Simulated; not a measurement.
## Zr₃Si in the antiAuCu3 structure

Method: PBE, scalar-relativistic; no spin polarisation; PAW, 420 eV, 8×8×8 k-mesh, Gaussian smearing of 0.05 eV. The datasets are the program's generated set soft_2.

```xyz
4
Lattice="4.3083 0.0000 0.0000 0.0000 4.3083 0.0000 0.0000 0.0000 4.3083" Properties=species:S:1:pos:R:3 pbc="T T T"
Zr    0.0000    2.1541    2.1541
Zr    2.1541    2.1541    0.0000
Zr    2.1541    0.0000    2.1541
Si    0.0000    0.0000    0.0000
```

This is a trial structure made by placing the elements on a prototype's sites, so it needn't be the stable form.

The geometry was relaxed with PBE and stays fixed; the gap of the first row includes a band path, the others are on their meshes. A negative pressure means that the level wants a smaller cell.

```tsv
level	k-mesh	gap (eV)	P (GPa)	rough cost (core-min)
PBE	8×8×8	metal	0.0	–
```

(1) Give the gap and the pressure for PBEsol (8×8×8).

(2) And under PBE with spin–orbit coupling (8×8×8): gap, pressure?

(3) And under LDA (8×8×8): gap, pressure?

(4) And under r²SCAN (8×8×8, 500 eV): gap, pressure?

Answers:

(1) Gap zero (metallic), pressure -4.0 GPa; cost roughly 2.7 core-seconds.

(2) Gap zero (metallic), pressure 0.0 GPa; cost about 21 core-seconds.

(3) Gap zero (metallic), pressure -6.8 GPa; cost about 2.7 core-seconds.

(4) Gap zero (metallic), pressure -0.3 GPa; cost about 7 core-seconds.

**Reading the ladder.**

To first order a pressure P at this geometry moves the equilibrium volume by ΔV/V ≈ P/B0, with B0 = 111 GPa from PBE's equation of state: PBEsol −4.01/111.1 = −3.6 %, about 19.3 Å³/atom; LDA −6.77/111.1 = −6.1 %, about 18.8 Å³/atom (from 19.99). These are estimates, not relaxations, and those over 6 % overshoot where the cell shrinks, since it stiffens.

The pressures rise from LDA over PBEsol to PBE. The gradient terms favour an uneven density and so weaken the binding; PBEsol's are smaller than PBE's, and LDA has none.

Pressures are a third of the stress tensor's trace; costs are rough, on shared cores (Intel(R) Xeon(R) Platinum 8488C (Sapphire Rapids)).
